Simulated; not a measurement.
A trial cell of Ta₂Ru₃, before relaxation:

```yaml
crystal:
  lattice:
    - [1.37563, 0.79422, 11.23197]
    - [-1.37563, 0.79422, 11.23197]
    - [0.00000, -1.58844, 11.23197]
  atoms:
    - { symbol: Ta, position: [0.20000, 0.20000, 0.20000] }
    - { symbol: Ta, position: [0.80000, 0.80000, 0.80000] }
    - { symbol: Ru, position: [0.40000, 0.40000, 0.40000] }
    - { symbol: Ru, position: [0.00000, 0.00000, 0.00000] }
    - { symbol: Ru, position: [0.60000, 0.60000, 0.60000] }
```

All numbers below come from an electronic-structure code, DFT PBE, scalar-relativistic, plane waves, PAW. Cutoff 420 eV, Gaussian smearing, Γ-centred meshes. Cell and atoms relax first on a coarse mesh and then on a finer one. In between, the cell is made exact in the group found at 0.06 Å. In metals the finer mesh still leaves noise of several meV/atom or more. The steps can't lower the symmetry of their start. No spin polarisation in the relaxation; trial moments died out in a coarse test.

A guess keeps its type if space group and coordination stay and the shape of the cell changes little (axis ratios within about 15 %, angles within 6°); the volume may change.

Question: Does this structure survive the relaxation?

Answer: It keeps its type. The symmetry stays R-3m (No. 166). The volume per atom grows by 6.6 %, from 14.7 to 15.7 Å³. The shortest distance goes from 2.75 Å (Ta–Ru, Ru–Ru and Ta–Ta) to 2.69 Å (Ru–Ru). The ratio c/a of the conventional cell changes by a factor of 1.01. Counting neighbours within 15 % of an atom's shortest distance, the start has Ru 12, Ta 12 and the end Ru 12, Ta 12.

The last run used an 18×18×18 mesh for its 5-atom cell and Gaussian smearing of 0.10 eV. These runs have no spin–orbit coupling, which can matter for Ta. Symmetry constrained the relaxation, so the result can be a saddle point.

Wall times with 5 atoms in the input, where recorded: PBE single point (2 runs), 7.2 to 25 s each; PBE cell relaxation (2 runs), 57 s to 11 min each. They ran on 4 threads of AMD EPYC (Zen 3). Launch command: `dft run input.yaml --threads 4 --pin off --max-ram 8192MiB --backend cpu --events-out ev --progress --plain --runs-dir out`. This isn't a like-for-like benchmark. The hosts were shared, so the times are rough. The program was a development build.
